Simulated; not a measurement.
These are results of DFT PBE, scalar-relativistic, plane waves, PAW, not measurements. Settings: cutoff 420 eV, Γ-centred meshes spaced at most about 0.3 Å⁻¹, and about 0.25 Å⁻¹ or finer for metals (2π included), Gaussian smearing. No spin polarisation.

Temperature and zero-point effects are left out.

Compare these two cells of HfAl2N3, each relaxed at this level.

A.

```
Hf Al N
1.0
     2.98024    0.00000    0.00000
    -1.49012    2.58096    0.00000
     0.00000    0.00000    7.51611
Hf Al N
1 2 3
Cartesian
  0.0000 0.0000 3.7581
  1.4901 0.8603 6.3408
  0.0000 1.7206 1.1753
  0.0000 1.7206 5.2190
  1.4901 0.8603 2.2971
  0.0000 0.0000 0.0000
```

B.

```
Hf Al N
1.0
    -1.52475    1.52475    6.41396
     1.52475   -1.52475    6.41396
     1.52475    1.52475   -6.41396
Hf Al N
1 2 3
Direct
  0.00000 0.00000 0.00000
  0.67188 0.67188 0.00000
  0.32812 0.32812 0.00000
  0.17539 0.17539 0.00000
  0.82461 0.82461 0.00000
  0.50000 0.50000 0.00000
```

Problem. Which is lower in energy, and by how much?

Solution. A is lower, by 111 meV/atom. A has Hf and Al ordered on rock salt sites, space group P-3m1 (No. 164), 9.6 Å³/atom and no gap on its mesh; B has Hf and Al ordered on rock salt sites, space group I4/mmm (No. 139), 9.9 Å³/atom and no gap. Counting N atoms around Al and Hf (those within 1.25 times the shortest such distance or 1.15 times the sum of covalent radii, 1.27 where that leaves under three; a plus sign parts nearer from farther groups), A has Hf 6, Al 6 and B has Hf 6, Al 1+5. The denser one is the lower, and pressure would at first widen the difference. Both come from invented guesses. The lowest form computed isn't among them: it has Hf and Al ordered on wurtzite sites, space group P3m1 (No. 156), 12.1 Å³/atom and lies 33 meV/atom below the best shown.

These runs have no spin–orbit coupling, which can matter for Hf. Cells relaxed within their symmetry can be saddle points. Some types were kept out of the candidates beforehand, so the set may lack a known form.
